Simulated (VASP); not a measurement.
# Au (Pm-3m) in VASP: notebook

One crystal, Au, is run at these levels: PBE; tasks: relaxation of cell and atoms.

Everything below comes from runs of VASP 6.6.1. Logs are shortened: lines on timing, memory, paths and dates and some standing lists are left out, and cuts for length are marked.

### Step 1. The crystal as given

Symmetry: Pm-3m, No. 221, cubic system. Conventional cell: a = 3.982 Å, b = 3.982 Å, c = 3.982 Å, α = 90.00°, β = 90.00°, γ = 90.00°. Around Au (site symmetry 4/mmm) lie 8 Au at 2.82 Å.

The cell was built by a generator and needn't be a form met in nature.

### Step 2. Relaxation of cell and atoms, PBE

INCAR reads:

```
ALGO     = Fast           # electronic algorithm
EDIFF    = 1E-6           # SCF threshold, eV
EDIFFG   = -0.01          # ionic threshold
ENCUT    = 600            # plane-wave cutoff, eV
GGA      = PE             # functional
IBRION   = 2              # ionic algorithm
ISIF     = 3              # what is computed and relaxed
ISMEAR   = -1             # smearing method
LASPH    = T              # aspherical terms in the spheres
LCHARG   = F              # write CHGCAR
LREAL    = F              # projectors in reciprocal space
LWAVE    = F              # write WAVECAR
NELM     = 80             # most SCF steps
NSW      = 60             # ionic steps
PREC     = Accurate       # precision mode
SIGMA    = 0.05           # smearing width, eV
```

KPOINTS reads:

```
k-points
0
Gamma
  7 7 7
```

POSCAR reads:

```
Au
1.0
    3.9819500000      0.0000000000      0.0000000000
    0.0000000000      3.9819500000      0.0000000000
    0.0000000000      0.0000000000      3.9819500000
Au
3
Direct
    0.5000000000      0.0000000000      0.0000000000
    0.0000000000      0.5000000000      0.0000000000
    0.0000000000      0.0000000000      0.5000000000
```

Potentials or basis: VASP PAW PBE potentials, release 64 (Au_sv_GW).

Launch:

```bash
$ cat potpaw_PBE.64/Au_sv_GW/POTCAR > POTCAR
$ mpirun -np 1 vasp_std > vasp.out
```

OUTCAR:

```text
EDIFF = 1E-6
   EDIFFG = -0.01
   ENCUT = 600
   GGA = PE
   IBRION = 2
   ISIF = 3
   ISMEAR = -1
   LASPH = T
   LREAL = F
   NELM = 80
   NSW = 60
   PREC = Accurate

 ion  position               nearest neighbor table
   1  0.500  0.000  0.000-   2 2.82   3 2.82   3 2.82   2 2.82   2 2.82   3 2.82   3 2.82   2 2.82

   2  0.000  0.500  0.000-   1 2.82   3 2.82   3 2.82   1 2.82   3 2.82   3 2.82   1 2.82   1 2.82

   3  0.000  0.000  0.500-   1 2.82   2 2.82   1 2.82   2 2.82   2 2.82   2 2.82   1 2.82   1 2.82

  LATTYP: Found a simple cubic cell.
 ALAT       =     3.9819500000

  Lattice vectors:

 A1 = (   3.9819500000,   0.0000000000,   0.0000000000)
 A2 = (   0.0000000000,   3.9819500000,   0.0000000000)
 A3 = (   0.0000000000,   0.0000000000,   3.9819500000)

Analysis of symmetry for initial positions (statically):
=====================================================================
 Subroutine PRICEL returns:
 Original cell was already a primitive cell.

 Routine SETGRP: Setting up the symmetry group for a
 simple cubic supercell.

 Subroutine GETGRP returns: Found 48 space group operations
 (whereof 48 operations were pure point group operations)
 out of a pool of 48 trial point group operations.

The static configuration has the point symmetry O_h .

Analysis of symmetry for dynamics (positions and initial velocities):
=====================================================================
 Subroutine PRICEL returns:
 Original cell was already a primitive cell.

 Routine SETGRP: Setting up the symmetry group for a
 simple cubic supercell.

 Subroutine GETGRP returns: Found 48 space group operations
 (whereof 48 operations were pure point group operations)
 out of a pool of 48 trial point group operations.

The dynamic configuration has the point symmetry O_h .

 Subroutine INISYM returns: Found 48 space group operations
 (whereof 48 operations are pure point group operations),
 and found     1 'primitive' translations

----------------------------------------------------------------------------------------

                                     Primitive cell

  volume of cell :      63.1375

  direct lattice vectors                    reciprocal lattice vectors
     3.981950000  0.000000000  0.000000000     0.251133239  0.000000000  0.000000000
     0.000000000  3.981950000  0.000000000     0.000000000  0.251133239  0.000000000
     0.000000000  0.000000000  3.981950000     0.000000000  0.000000000  0.251133239

  length of vectors
     3.981950000  3.981950000  3.981950000     0.251133239  0.251133239  0.251133239

  position of ions in fractional coordinates (direct lattice)
     0.500000000  0.000000000  0.000000000
     0.000000000  0.500000000  0.000000000
     0.000000000  0.000000000  0.500000000

  ion indices of the primitive-cell ions
   primitive index   ion index
                 1           1
                 2           2
                 3           3

----------------------------------------------------------------------------------------

 KPOINTS: k-points

Automatic generation of k-mesh.
 Grid dimensions read from file:
 generate k-points for:    7    7    7

 Generating k-lattice:

  Cartesian coordinates                     Fractional coordinates (reciprocal lattice)
     0.035876177  0.000000000  0.000000000     0.142857143  0.000000000  0.000000000
     0.000000000  0.035876177  0.000000000     0.000000000  0.142857143  0.000000000
     0.000000000  0.000000000  0.035876177     0.000000000  0.000000000  0.142857143

  Length of vectors
     0.035876177  0.035876177  0.035876177

  Shift w.r.t. Gamma in fractional coordinates (k-lattice)
     0.000000000  0.000000000  0.000000000

 Subroutine IBZKPT returns following result:
 ===========================================

 Found     20 irreducible k-points:

 Following reciprocal coordinates:
            Coordinates               Weight
  0.000000  0.000000  0.000000      1.000000
  0.142857  0.000000  0.000000      6.000000
  0.285714  0.000000  0.000000      6.000000
  0.428571  0.000000  0.000000      6.000000
  0.142857  0.142857  0.000000     12.000000
  0.285714  0.142857  0.000000     24.000000
[... 12 lines left out ...]
  0.428571  0.428571  0.285714     24.000000
  0.428571  0.428571  0.428571      8.000000
   k-points           NKPTS =     20   k-points in BZ     NKDIM =     20   number of bands    NBANDS=     34
   number of dos      NEDOS =    301   number of ions     NIONS =      3
   total plane-waves  NPLWV =  32768
   dimension x,y,z NGX =    32 NGY =   32 NGZ =   32
   dimension x,y,z NGXF=    64 NGYF=   64 NGZF=   64
   ions per type =               3
   NGX,Y,Z   is equivalent  to a cutoff of  13.36, 13.36, 13.36 a.u.
   NGXF,Y,Z  is equivalent  to a cutoff of  26.72, 26.72, 26.72 a.u.
 SYSTEM =  unknown system
   PREC   = accura    normal or accurate (medium, high low for compatibility)
   ISTART =      0    job   : 0-new  1-cont  2-samecut
   ICHARG =      2    charge: 1-file 2-atom 10-const
   ISPIN  =      1    spin polarized calculation?
   LNONCOLLINEAR =      F non collinear calculations
   LSORBIT =      F    spin-orbit coupling
   LASPH  =      T    aspherical Exc in radial PAW
   ENCUT  =  600.0 eV  44.10 Ry    6.64 a.u.   7.95  7.95  7.95*2*pi/ulx,y,z
   NELM   =     80;   NELMIN=  2; NELMDL= -5     # of ELM steps
   EDIFF  = 0.1E-05   stopping-criterion for ELM
   LREAL  =      F    real-space projection
   EDIFFG = -.1E-01   stopping-criterion for IOM
   NSW    =     60    number of steps for IOM
   IBRION =      2    ionic relax: 0-MD 1-quasi-New 2-CG
   NFREE  =      1    steps in history (QN), initial steepest desc. (CG)
   ISIF   =      3    stress and relaxation
   ISYM   =      2    0-nonsym 1-usesym 2-fastsym
   POTIM  = 0.5000    time-step for ionic-motion
   TEBEG  =    0.0;   TEEND  =   0.0 temperature during run
   PSTRESS=    0.0 pullay stress
   NELECT =      57.0000    total number of electrons
   NUPDOWN=      -1.0000    fix difference up-down
   EMIN   =  10.00;   EMAX   =-10.00  energy-range for DOS
   EFERMI =   0.00;   METHOD = LEGACY
   ISMEAR =    -1;   SIGMA  =   0.05  broadening in eV -4-tet -1-fermi 0-gaus
   EFERMI_NEDOS =   21; number of points for ismear=-14 and -15
   IALGO  =     68    algorithm
   IMIX   =      4    mixing-type and parameters
     AMIX     =   0.40;   BMIX     =  1.00
     AMIX_MAG =   1.60;   BMIX_MAG =  1.00
  volume/ion in A,a.u.               =      21.05       142.02
  Fermi-wavevector in a.u.,A,eV,Ry     =   1.582234  2.989988 34.061691  2.503464
  Thomas-Fermi vector in A             =   2.682188
   LORBIT       =      0    0 simple, 1 ext, 2 COOP (PROOUT), +10 PAW based schemes
   GGA     = PE    functional components
   LHFCALC =     F    Hartree Fock is set to
   AEXX    =    0.0000 exact exchange contribution
   IVDW    =     0    specifies the selected vdW correction
   LEPSILON=     F    determine dielectric tensor
   LRPA    =     F    only Hartree local field effects (RPA)
 conjugate gradient relaxation of ions
 non-spin polarized calculation
 RMM-DIIS sequential band-by-band and
  energy-cutoff  :      600.00
  volume of cell :       63.14
 maximum number of plane-waves:      2128
 NGX is ok and might be reduce to    32
   NGX = 15   NGY = 15   NGZ = 15

 number of electron      56.9999999 magnetization

 Free energy of the ion-electron system (eV)
  ---------------------------------------------------
  ext. energy  EPLUGINS =         0.00000000
  ---------------------------------------------------
  free energy    TOTEN  =        -7.61073059 eV

  energy without entropy =       -7.60476111  energy(sigma->0) =       -7.60774585

 E-fermi :   5.7855     XC(G=0): -11.7129

 val. band max:        5.7459834936   @ k =   0.4286   0.2857   0.2857
 cond. band min:       6.0332084481   @ k =   0.4286   0.4286   0.0000
 fundamental gap:      0.2872249545
 Fermi energy:         5.7855190092

 k-point     1 :       0.0000    0.0000    0.0000
  band No.  band energies     occupation
      1     -99.4123      2.00000
      2     -99.3948      2.00000
      3     -99.3948      2.00000
      4     -50.8567      2.00000
      5     -50.8567      2.00000
      6     -50.8567      2.00000
[... 26 lines left out ...]
     33      12.5061      0.00000
     34      16.2444      0.00000

 k-point     2 :       0.1429    0.0000    0.0000
  band No.  band energies     occupation
      1     -99.4115      2.00000
      2     -99.3956      2.00000
      3     -99.3948      2.00000
      4     -50.8523      2.00000
      5     -50.8523      2.00000
      6     -50.8488      2.00000
[... 26 lines left out ...]
     33      13.8724      0.00000
     34      16.9817      0.00000

 k-point     3 :       0.2857    0.0000    0.0000
  band No.  band energies     occupation
      1     -99.4094      2.00000
      2     -99.3976      2.00000
      3     -99.3948      2.00000
      4     -50.8418      2.00000
      5     -50.8418      2.00000
      6     -50.8281      2.00000
[... 26 lines left out ...]
     33      14.5223      0.00000
     34      16.7589      0.00000

 k-point     4 :       0.4286    0.0000    0.0000
  band No.  band energies     occupation
      1     -99.4070      2.00000
      2     -99.4001      2.00000
      3     -99.3948      2.00000
      4     -50.8324      2.00000
      5     -50.8324      2.00000
      6     -50.8062      2.00000
[... 26 lines left out ...]
     33      14.3959      0.00000
     34      15.5454      0.00000

 k-point     5 :       0.1429    0.1429    0.0000
  band No.  band energies     occupation
      1     -99.4108      2.00000
      2     -99.3959      2.00000
      3     -99.3952      2.00000
      4     -50.8588      2.00000
      5     -50.8479      2.00000
      6     -50.8314      2.00000
[... 473 lines left out ...]
 k-point    18 :       0.4286    0.2857    0.2857
  band No.  band energies     occupation
      1     -99.4034      2.00000
      2     -99.4001      2.00000
      3     -99.3984      2.00000
      4     -50.9226      2.00000
      5     -50.7584      2.00000
      6     -50.7473      2.00000
[... 26 lines left out ...]
     33      11.6789      0.00000
     34      13.9264      0.00000

 k-point    19 :       0.4286    0.4286    0.2857
  band No.  band energies     occupation
      1     -99.4019      2.00000
      2     -99.4003      2.00000
      3     -99.3996      2.00000
      4     -50.9391      2.00000
      5     -50.7531      2.00000
      6     -50.7458      2.00000
[... 26 lines left out ...]
     33      11.5560      0.00000
     34      12.5448      0.00000

 k-point    20 :       0.4286    0.4286    0.4286
  band No.  band energies     occupation
      1     -99.4012      2.00000
      2     -99.4004      2.00000
      3     -99.4004      2.00000
      4     -50.9590      2.00000
      5     -50.7532      2.00000
      6     -50.7525      2.00000
[... 26 lines left out ...]
     33       9.7170      0.00000
     34      10.7069      0.00000

------------------------ aborting loop because EDIFF is reached ----------------------------------------

  FORCE on cell =-STRESS in cart. coord.  units (eV):
  Direction    XX          YY          ZZ          XY          YZ          ZX
  --------------------------------------------------------------------------------------
  -------------------------------------------------------------------------------------
  Total       -0.0067186     -0.0067186     -0.0067186     -0.0000000     -0.0000000      0.0000000
  in kB       -0.1704907     -0.1704907     -0.1704907     -0.0000000     -0.0000000      0.0000000
  external PRESSURE =      -0.1704907 kB  Pullay stress =       0.0000000 kB

 VOLUME and BASIS-vectors are now :
 -----------------------------------------------------------------------------
  energy-cutoff  :      600.00
  volume of cell :       63.14
      direct lattice vectors                 reciprocal lattice vectors
     3.981950000  0.000000000  0.000000000     0.251133239  0.000000000  0.000000000
     0.000000000  3.981950000  0.000000000     0.000000000  0.251133239  0.000000000
     0.000000000  0.000000000  3.981950000     0.000000000  0.000000000  0.251133239

 POSITION                                       TOTAL-FORCE (eV/Angst)
 -----------------------------------------------------------------------------------
      1.99097      0.00000      0.00000         0.000000      0.000000      0.000000
      0.00000      1.99097      0.00000         0.000000      0.000000      0.000000
      0.00000      0.00000      1.99097         0.000000      0.000000      0.000000
 -----------------------------------------------------------------------------------
    total drift:                                0.000000      0.000000     -0.000000

  FREE ENERGIE OF THE ION-ELECTRON SYSTEM (eV)
  ---------------------------------------------------
  free  energy   TOTEN  =        -7.6107305857 eV

  energy  without entropy=       -7.6047611065  energy(sigma->0) =       -7.60774585

 reached required accuracy - stopping structural energy minimisation
```

Run time: 44 s. Hardware: 1 thread of Intel Xeon 6975P-C (Granite Rapids), shared host; peak memory 0.19 GiB.

What came out:

```yaml
Free_energy: -7.6107 eV
Pressure_after_relaxing: 0.0 GPa
Band_gap_on_the_k_mesh: none (metal or under the smearing width)
```

Final structure:
```yaml
crystal:
  lattice:
    - [3.98195, 0.00000, 0.00000]
    - [0.00000, 3.98195, 0.00000]
    - [0.00000, 0.00000, 3.98195]
  atoms:
    - { symbol: Au, position: [0.50000, 0.00000, 0.00000] }
    - { symbol: Au, position: [0.00000, 0.50000, 0.00000] }
    - { symbol: Au, position: [0.00000, 0.00000, 0.50000] }
```

Caveat: the relaxation stopped at its first step, so nothing moved. The run has no spin-orbit coupling, so splittings on Au are missing.

(Part 1 of 2 ends here.)
